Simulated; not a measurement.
Level of theory: DFT PBE, scalar-relativistic, plane waves, PAW. All cells share a 420 eV cutoff and Γ-centred k meshes spaced at most about 0.3 Å⁻¹ (about 0.25 or finer for metals, 2π included). No spin polarisation.

Each guess is relaxed in cell and atoms at zero pressure, on a coarse mesh first where it starts far from rest and then on a converged one. The steps can't lower the symmetry of the start, but it can rise. Energies are static (0 K, no zero-point motion).

Two unrelaxed guesses for RbAl:

A.

```xyz
4
Lattice="5.7016 0.0000 0.0000 -2.8508 4.9377 0.0000 0.0000 0.0000 4.1695" Properties=species:S:1:pos:R:3 pbc="T T T"
Rb    0.0000    3.2918    1.0424
Rb    2.8508    1.6459    3.1271
Al    0.0000    0.0000    1.0424
Al    0.0000    0.0000    3.1271
```

B.

```xyz
2
Lattice="4.1543 0.0000 0.0000 0.0000 4.1543 0.0000 0.0000 0.0000 3.5887" Properties=species:S:1:pos:R:3 pbc="T T T"
Rb    2.0771    2.0771    1.7944
Al    0.0000    0.0000    1.7944
```

Question: Where do they end, and which end is lower?

Answer: A ends lower, by 0.45 eV/atom. A: P6_3/mmc at 29.3 Å³/atom → P6_3/mmc at 44.6 Å³/atom; B: P4/mmm at 31.0 Å³/atom → P4/mmm at 42.0 Å³/atom. Counting all near atoms (those within 1.25 times the shortest distance at each site; a plus sign parts nearer from farther groups), the end of A has Rb 3+12, Al 2 and the end of B has Rb 2+4, Al 2+4. End of A. Conventional cell: a = 6.511 Å, c = 4.863 Å. Rb is surrounded by 3 Al at 3.76 Å, 6 Al at 4.48 Å and 6 Rb at 4.48 Å; Al has 2 Al at 2.43 Å and 3 Rb at 3.76 Å. End of B. Conventional cell: a = 5.187 Å, c = 3.126 Å. Around Rb lie 2 Rb at 3.13 Å and 4 Al at 3.67 Å; around Al lie 2 Al at 3.13 Å and 4 Rb at 3.67 Å.

Ends held by symmetry can be saddle points. Even the lowest of the cells shown lies +0.27 eV/atom against the elements. Some types were kept out of the candidates beforehand, so the set may lack a known form.
